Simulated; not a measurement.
SnCl2, CdI2 type, relaxed with r2SCAN+rVV10 in a plane-wave code. The symmetry is P-3m1 (No. 164, trigonal); conventional cell a = 4.230 Å, c = 5.734 Å, 29.62 Å³ an atom. Sn has 6 Cl at 2.86 Å; Cl has 3 Sn at 2.86 Å.

The axes x, y and z are those of this cell:
```
CELL_PARAMETERS angstrom
4.23027 0.00000 0.00000
-2.11514 3.66353 0.00000
0.00000 0.00000 5.73427
ATOMIC_POSITIONS crystal
Sn 0.00000 0.00000 0.00000
Cl 0.33333 0.66667 0.25955
Cl 0.66667 0.33333 0.74045
```

Unstrained: With PBE the valence top lies at H and the conduction bottom at A, 2.045 eV higher; the smallest vertical gap, at A, is 2.505 eV. The r2SCAN gap is indirect, 2.295 eV (H to A), below the direct gap of 2.785 eV at A. With HSE06 the valence top lies at H and the conduction bottom at A, 2.852 eV higher; the smallest vertical gap, at A, is 3.372 eV. Meshes: PBE 12×12×4, r2SCAN 12×12×4, HSE06 6×6×4. Strains are changes of length per length. After each strain the atoms were relaxed again with r2SCAN+rVV10 within the symmetry that the strain leaves, so tilts or polar shifts that break it weren't tested; points keep the names that they have in the unstrained zone. The cell comes from a prototype generator: it can be a known phase or a hypothetical one. Spin polarisation is off.

Q: Estimate what isotropic +1.43 % on every length does to the gap.

A: PBE: the gap goes from 2.045 to 2.064 eV (+0.019 eV). r2SCAN: the gap goes from 2.295 to 2.313 eV (+0.018 eV).

Q: Apply biaxial +5.77 % in x and y, z held. How far does the gap move, against the unstrained cell?

A: PBE: the gap goes from 2.045 to 2.052 eV (+0.007 eV). r2SCAN: the gap goes from 2.295 to 2.281 eV (-0.014 eV). HSE06: the gap goes from 2.852 to 2.866 eV (+0.014 eV).

Q: Apply uniaxial +1.92 % along z, other directions held. How far does the gap move, against the unstrained cell?

A: PBE: the gap goes from 2.045 to 2.092 eV (+0.047 eV). r2SCAN: the gap goes from 2.295 to 2.349 eV (+0.054 eV). HSE06: the gap goes from 2.852 to 2.905 eV (+0.053 eV).

Spin-orbit coupling is left out, which matters wherever the heavy atoms make up the band edges.

The meshes of the hybrids are coarse, so their gaps aren't converged to the digits shown.

Wall-clock times with 3 atoms in the input: PBE single point (4 runs), 3 to 12 s each; r2SCAN single point (4 runs), 7.9 to 24 s each; HSE06 single point (3 runs), 72 s to 5.3 min each. They ran on 2 to 4 threads (processor not recorded). Launch command of the longest: `dft run input.yaml --threads 2 --pin off --max-ram 2211MiB --backend cpu --events-out ev --progress --plain --runs-dir out`. The times give a sense of scale, and aren't a controlled comparison. The program was a development build.
